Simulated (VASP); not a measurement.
Ga2SnSe:

```
Ga Sn Se
1.0
    -3.04661    3.08878    6.38855
     2.98498   -3.00074    6.31447
     3.09602    3.05015   -6.34497
Ga Sn Se
4 2 2
Direct
  0.12673 0.12468 0.51340
  0.61175 0.63234 0.49433
  0.87347 0.38121 0.99558
  0.36558 0.86890 0.98095
  0.02190 0.99934 0.01647
  0.74870 0.25718 0.50024
  0.50147 0.49100 0.99313
  0.25473 0.75706 0.49694
```

The cell was built by a generator and needn't be a form met in nature.

| Quantity | Value |
| --- | --- |
| Program | VASP 6.6.1 |
| Task | relaxation of cell and atoms |
| Functional | PBE |
| Potentials or basis | VASP PAW PBE potentials, release 64 (Ga_d, Sn_d, Se) |
| Cutoff | 520 eV |
| k mesh | 5 × 5 × 5 |
| Occupations | gaussian, width 0.15 eV |
| Spin | no spin polarisation |

At the start: pressure -1.6 GPa; volume 29.63 Å³/atom.

Q: How do energy, volume and symmetry change on relaxing?

A: Over 36 steps the energy falls by 30.4 meV/atom and the volume is 28.21 Å³/atom (-4.8 %); space group C2 (No. 5, to 0.05 Å).

The path:
```
step  energy change (eV)  largest force (eV/Å)  pressure (GPa)  volume (Å³)
   1              0.0000                1.0652           -1.59       237.07
   2             -0.1896                0.3352           -0.22       227.08
   3             -0.1981                0.2509            0.31       224.37
   4             -0.1982                0.2753            0.16       224.67
   5             -0.2241                0.1549            0.23       224.78
   6             -0.2311                0.1771            0.25       224.85
   7             -0.2375                0.0860           -0.06       226.65
   8             -0.2378                0.0793           -0.11       227.14
   9             -0.2399                0.0391           -0.20       226.80
  10             -0.2403                0.0442           -0.07       226.68
  11             -0.2407                0.0751           -0.41       226.42
  12             -0.2408                0.0749            0.11       226.06
  13             -0.2408                0.0812           -0.09       226.25
  14             -0.2408                0.0693            0.06       226.15
  15             -0.2408                0.0837           -0.12       226.20
  16             -0.2408                0.0729            0.05       226.16
  17             -0.2408                0.0794            0.00       226.18
  18             -0.2408                0.0755           -0.03       226.18
  19             -0.2408                0.0736           -0.01       226.17
  20             -0.2409                0.0630           -0.02       226.17
  21             -0.2413                0.0491           -0.02       226.16
  22             -0.2417                0.0414            0.00       226.14
  23             -0.2416                0.0910           -0.04       226.11
  24             -0.2418                0.0536           -0.03       226.13
  25             -0.2418                0.0735           -0.01       226.12
  26             -0.2418                0.0556           -0.02       226.13
  27             -0.2421                0.0470            0.00       226.08
  28             -0.2423                0.0482            0.01       226.03
  29             -0.2426                0.0551           -0.01       225.94
  30             -0.2428                0.0650           -0.25       225.77
  31             -0.2428                0.0595            0.17       225.65
  32             -0.2428                0.0630            0.00       225.72
  33             -0.2428                0.0607            0.01       225.70
  34             -0.2428                0.0518            0.08       225.70
  35             -0.2429                0.0382            0.07       225.70
  36             -0.2431                0.0292            0.05       225.71
```

Final structure:
```
Ga Sn Se
1.0
    -3.03482    3.03688    6.13379
     3.03147   -3.03143    6.13153
     3.03388    3.03111   -6.13200
Ga Sn Se
4 2 2
Direct
  0.12927 0.12925 0.50742
  0.62136 0.63050 0.49637
  0.87602 0.37769 0.00081
  0.37519 0.86824 0.99027
  0.00425 0.00226 0.00415
  0.74656 0.25194 0.49541
  0.50219 0.50079 0.99962
  0.24951 0.75102 0.49699
```

The PBE cell relaxation behind this (8 atoms in its input) took 30 min (wall time) on 8 MPI ranks of Intel Xeon Platinum 8559C (Emerald Rapids). Launch command: `mpirun -np 8 vasp_std > vasp.out`. The host was shared, so the time is rough.
